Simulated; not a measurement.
**Energy ranking of MgCd₅S₆ structures**

Computed with DFT PBE, scalar-relativistic, plane waves, PAW. All cells share a 420 eV cutoff and Γ-centred k meshes spaced at most about 0.3 Å⁻¹ (2π included). No spin polarisation.

Energies over the elements count from the elements' standard structures at the same level, with no fitted energy shifts.

All energies are static (0 K, no zero-point motion). The comparison covers the computed candidates alone. Kohn–Sham gaps at this level usually fall short of measured ones. The reference form of S is held partly by dispersion forces, which this level lacks.

Invented guesses were relaxed alike, and ends that match in structure were merged. ΔE counts from the first row. Coordination counts S atoms around Cd and Mg (those within 1.25 times the shortest such distance or 1.15 times the sum of covalent radii, 1.27 where that leaves under three). The ends were matched against large subsets of the Crystallography Open Database and the Materials Project, so a missing match doesn't prove that a structure is unreported.

```csv
#,reached from,type and space group,atoms,Å³/atom,coordination,ΔE (meV/atom),gap on mesh (eV),in databases
1,Mg and Cd ordered on zinc blende sites,P-4m2 (No. 115),12,25.5,"Mg 4, Cd 4",0,1.30,no match
2,Mg and Cd ordered on rock salt sites,P-3m1 (No. 164),12,20.3,"Mg 6, Cd 6",117,0.49,no match
3,Mg and Cd ordered on rock salt sites,P4/mmm (No. 123),12,20.3,"Mg 6, Cd 6",120,0.25,no match
```

The lowest: Space group P-4m2 (No. 115), tetragonal, a = 4.168 Å, c = 17.620 Å. Around Mg lie 4 S at 2.48 Å; around Cd on a site of symmetry 2mm lie 4 S at 2.56–2.57 Å; Cd on a second site of symmetry 2mm has 4 S at 2.56 Å; around Cd on a site of symmetry -4m2 lie 4 S at 2.56 Å; around S on its first site lie 2 Mg at 2.48 Å and 2 Cd at 2.57 Å; 2 more sites not described. Its energy over the elements is −0.786 eV/atom. It lies below the elements, which doesn't yet make it stable against other compounds or structures. An observed structure of this formula, if there is one, may be missing.

```yaml
crystal:
  lattice:
    - [4.16801, 0.00000, 0.00000]
    - [0.00000, 4.16801, 0.00000]
    - [0.00000, 0.00000, 17.62007]
  atoms:
    - { symbol: Mg, position: [0.50000, 0.50000, 0.00000] }
    - { symbol: Cd, position: [0.00000, 0.00000, 0.83891] }
    - { symbol: Cd, position: [0.00000, 0.00000, 0.16109] }
    - { symbol: Cd, position: [0.50000, 0.50000, 0.33055] }
    - { symbol: Cd, position: [0.00000, 0.00000, 0.50000] }
    - { symbol: Cd, position: [0.50000, 0.50000, 0.66945] }
    - { symbol: S, position: [0.50000, 0.00000, 0.07610] }
    - { symbol: S, position: [0.00000, 0.50000, 0.24585] }
    - { symbol: S, position: [0.50000, 0.00000, 0.41528] }
    - { symbol: S, position: [0.00000, 0.50000, 0.58472] }
    - { symbol: S, position: [0.50000, 0.00000, 0.75415] }
    - { symbol: S, position: [0.00000, 0.50000, 0.92390] }
```

The second: Space group P-3m1 (No. 164), trigonal, a = 3.856 Å, c = 18.907 Å. Around Mg lie 6 S at 2.66 Å; Cd on a site of symmetry -3m is surrounded by 6 S at 2.74 Å; around Cd on a site of symmetry 3m lie 6 S at 2.74 Å; S on its first site has 6 Cd at 2.74 Å; 3 more sites not described. Counting S atoms around Cd and Mg, the first has Mg 4, Cd 4 and the second has Mg 6, Cd 6. Cells relaxed within their symmetry can be saddle points.

```
Mg Cd S
1.0
     3.85562    0.00000    0.00000
    -1.92781    3.33906    0.00000
     0.00000    0.00000   18.90735
Mg Cd S
1 5 6
Direct
  0.00000 0.00000 0.50000
  0.00000 0.00000 0.00000
  0.33333 0.66667 0.83112
  0.66667 0.33333 0.66227
  0.33333 0.66667 0.33773
  0.66667 0.33333 0.16888
  0.66667 0.33333 0.91553
  0.00000 0.00000 0.74656
  0.33333 0.66667 0.57696
  0.66667 0.33333 0.42304
  0.00000 0.00000 0.25344
  0.33333 0.66667 0.08447
```

Some structure types and database cells were kept out of the candidates from the start, so a known form may be missing.
